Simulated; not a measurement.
Start of a relaxation of Na2ZrO2:

Space group Cmmm (No. 65). a = 3.198 Å, b = 12.281 Å, c = 3.133 Å, α = 90.00°, β = 90.00°, γ = 90.00°
| atom | site | symmetry | x | y | z |
| --- | --- | --- | --- | --- | --- |
| Na | 4j | m2m | 0.0000 | 0.3539 | 0.5000 |
| Zr | 2a | mmm | 0.0000 | 0.0000 | 0.0000 |
| O | 4i | m2m | 0.5000 | 0.2947 | 0.0000 |

Computed with DFT PBE, scalar-relativistic, plane waves, PAW. Cutoff 420 eV, Gaussian smearing, Γ-centred meshes. Cell and atoms relax first on a coarse mesh and then on a finer one. In between, the cell is made exact in the group found at 0.06 Å. In metals the finer mesh still leaves noise of several meV/atom or more. The steps can't lower the symmetry of their start. No spin polarisation in the relaxation; trial moments died out in a coarse test.

A guess keeps its type if space group and coordination stay and the shape of the cell changes little (axis ratios within about 15 %, angles within 6°); the volume may change.

Q: Will the relaxed cell still be of the starting type?

A: It doesn't keep its type. The symmetry stays Cmmm (No. 65). The volume per atom grows by 44.2 %, from 12.3 to 17.7 Å³. The shortest distance goes from 1.94 Å (O–O) to 1.98 Å (Zr–O). Counting neighbours within 15 % of an atom's shortest distance, the start has Na 6, O 2, Zr 10 and the end Na 4, O 1, Zr 2. In detail, at the end Na is surrounded by 4 O at 2.39 Å, 4 Na at 3.29–3.33 Å and 4 Zr at 3.40 Å; around Zr lie 2 O at 1.98 Å, 4 Zr at 3.29–3.33 Å and 8 Na at 3.40 Å; O is surrounded by 1 Zr at 1.98 Å and 4 Na at 2.39 Å.

```cif
data_structure
_symmetry_space_group_name_H-M 'Cmmm'
_symmetry_Int_Tables_number 65
_cell_length_a 3.3325
_cell_length_b 16.1880
_cell_length_c 3.2889
_cell_angle_alpha 90.000
_cell_angle_beta 90.000
_cell_angle_gamma 90.000
_cell_volume 177.43
loop_
_atom_site_label
_atom_site_type_symbol
_atom_site_symmetry_multiplicity
_atom_site_Wyckoff_symbol
_atom_site_fract_x
_atom_site_fract_y
_atom_site_fract_z
_atom_site_occupancy
Na1 Na 4 j 0.00000 0.34777 0.50000 1
Zr1 Zr 2 a 0.00000 0.00000 0.00000 1
O1 O 4 i 0.50000 0.37752 0.00000 1
```

The last run used a 12×12×12 mesh for its 5-atom cell and Gaussian smearing of 0.10 eV. A structure relaxed within its symmetry needn't be a true minimum. Another cell of Na2ZrO2 relaxed alike, in P-3m1, lies 0.33 eV/atom lower, so this cell isn't the stable form at this level.

Wall times with 5 atoms in the input, where recorded: PBE single point (2 runs), 5 to 40 s each; PBE cell relaxation (3 runs), 44 s to 5.8 min each. They ran on one thread of Arm Neoverse V1. Launch command: `dft run input.yaml --threads 1 --pin off --max-ram 2560MiB --backend cpu --events-out ev --progress --plain --runs-dir out`. The times give a sense of scale, and aren't a controlled comparison. The hosts were shared, so the times are rough. The program was a development build.
